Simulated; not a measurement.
Theory: DFT PBE, scalar-relativistic, plane waves, PAW. Settings: cutoff 420 eV, Γ-centred meshes spaced at most about 0.3 Å⁻¹, and about 0.25 Å⁻¹ or finer for metals (2π included), Gaussian smearing. No spin polarisation.

Each guess is relaxed in cell and atoms at zero pressure, on a coarse mesh first where it starts far from rest and then on a converged one. The steps can't lower the symmetry of the start, but it can rise. Energies are static (0 K, no zero-point motion).

Two unrelaxed guesses for Ga2SnTe2:

A.

```cif
data_structure
_symmetry_space_group_name_H-M 'P4/mmm'
_symmetry_Int_Tables_number 123
_cell_length_a 4.7695
_cell_length_b 4.7695
_cell_length_c 6.4697
_cell_angle_alpha 90.000
_cell_angle_beta 90.000
_cell_angle_gamma 90.000
_cell_volume 147.18
loop_
_atom_site_label
_atom_site_type_symbol
_atom_site_symmetry_multiplicity
_atom_site_Wyckoff_symbol
_atom_site_fract_x
_atom_site_fract_y
_atom_site_fract_z
_atom_site_occupancy
Ga1 Ga 2 e 0.00000 0.50000 0.50000 1
Sn1 Sn 1 a 0.00000 0.00000 0.00000 1
Te1 Te 2 h 0.50000 0.50000 0.24000 1
```

B.

```cif
data_structure
_symmetry_space_group_name_H-M 'P4/mmm'
_symmetry_Int_Tables_number 123
_cell_length_a 5.0263
_cell_length_b 5.0263
_cell_length_c 6.0909
_cell_angle_alpha 90.000
_cell_angle_beta 90.000
_cell_angle_gamma 90.000
_cell_volume 153.88
loop_
_atom_site_label
_atom_site_type_symbol
_atom_site_symmetry_multiplicity
_atom_site_Wyckoff_symbol
_atom_site_fract_x
_atom_site_fract_y
_atom_site_fract_z
_atom_site_occupancy
Ga1 Ga 2 e 0.00000 0.50000 0.50000 1
Sn1 Sn 1 b 0.00000 0.00000 0.50000 1
Te1 Te 2 h 0.50000 0.50000 0.29423 1
```

Question: Where do they end, and which end is lower?

Answer: A ends lower, by 172 meV/atom. A: P4/mmm at 29.4 Å³/atom → P4/mmm at 27.5 Å³/atom; B: P4/mmm at 30.8 Å³/atom → P4/mmm at 36.6 Å³/atom. Counting Te atoms around Ga and Sn (those within 1.25 times the shortest such distance or 1.15 times the sum of covalent radii; the shortest distance is added where it is long for a bond), the end of A has Ga 4 from 3.1 Å, Sn 8 from 3.4 Å and the end of B has Ga 4 from 3.1 Å, Sn 8 from 4.2 Å. The end of B holds Te–Te chains (shortest 3.02 Å); in the end of A the shortest Te–Te distance is 3.46 Å. End of A. Conventional cell: a = 4.102 Å, c = 8.176 Å. Ga is surrounded by 4 Ga at 2.90 Å and 4 Te at 3.13 Å; around Sn lie 8 Te at 3.38 Å; Te is surrounded by 4 Ga at 3.13 Å, 4 Sn at 3.38 Å and 1 Te at 3.46 Å. End of B. Conventional cell: a = 5.490 Å, c = 6.075 Å. Ga is surrounded by 2 Sn at 2.74 Å and 4 Te at 3.13 Å; around Sn lie 4 Ga at 2.74 Å; Te is surrounded by 2 Te at 3.02–3.06 Å and 4 Ga at 3.13 Å.

Ends held by symmetry can be saddle points. Neither end is the lowest form computed: that has space group P-3m1 (No. 164) and lies 38 meV/atom below the better end. Spin–orbit coupling, which can matter for Te, is left out. Some candidate types were left out of the draw beforehand, so a known form may be missing.
